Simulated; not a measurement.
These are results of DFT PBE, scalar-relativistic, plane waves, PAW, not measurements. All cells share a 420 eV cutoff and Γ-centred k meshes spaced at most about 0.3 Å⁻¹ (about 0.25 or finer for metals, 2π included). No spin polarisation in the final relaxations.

Temperature and zero-point effects are left out.

Compare these two cells of SrTiC, each relaxed at this level.

1.

```yaml
crystal:
  lattice:
    - [3.10320, 0.00000, 0.00000]
    - [0.00000, 3.10320, 0.00000]
    - [0.00000, 0.00000, 5.59924]
  atoms:
    - { symbol: Sr, position: [0.50000, 0.50000, 0.00000] }
    - { symbol: Ti, position: [0.00000, 0.00000, 0.50000] }
    - { symbol: C, position: [0.50000, 0.50000, 0.50000] }
```

2.

```yaml
crystal:
  lattice:
    - [3.64154, 0.00000, 0.00000]
    - [-1.82077, 3.15366, 0.00000]
    - [0.00000, 0.00000, 5.16352]
  atoms:
    - { symbol: Sr, position: [0.00000, 0.00000, 0.00000] }
    - { symbol: Ti, position: [0.66667, 0.33333, 0.50000] }
    - { symbol: C, position: [0.33333, 0.66667, 0.50000] }
```

Question: Which would you expect to be lower, and how large is the difference?

Answer: Cell 1 is lower, by 94 meV/atom. Cell 1 has space group P4/mmm (No. 123), 18.0 Å³/atom and no gap on its mesh; cell 2 has space group P-6m2 (No. 187), 19.8 Å³/atom and no gap. Counting C atoms around Sr and Ti (those within 1.25 times the shortest such distance or 1.15 times the sum of covalent radii, 1.27 where that leaves under three; the shortest distance is added where it exceeds 1.18 times the sum of covalent radii), cell 1 has Sr 2, Ti 4 and cell 2 has Sr 6 from 3.3 Å, Ti 3. The denser one is the lower, and pressure would at first widen the difference. Even the lower one lies +0.08 eV/atom against the reference forms of the elements (uncorrected), so neither is stable at this level. Both come from invented guesses.

Cells relaxed within their symmetry can be saddle points.

Cost: of two of the runs behind this (PBE cell relaxation; inputs of 3 atoms), the shorter needed 25 s of wall time and the longer 54 s, on one thread of Intel Xeon Platinum 8488C (Sapphire Rapids). Launch command: `dft run input.yaml --threads 1 --pin off --max-ram 2560MiB --backend cpu --events-out ev --progress --plain --runs-dir out`. The hosts were shared with other jobs. The program was a development build.
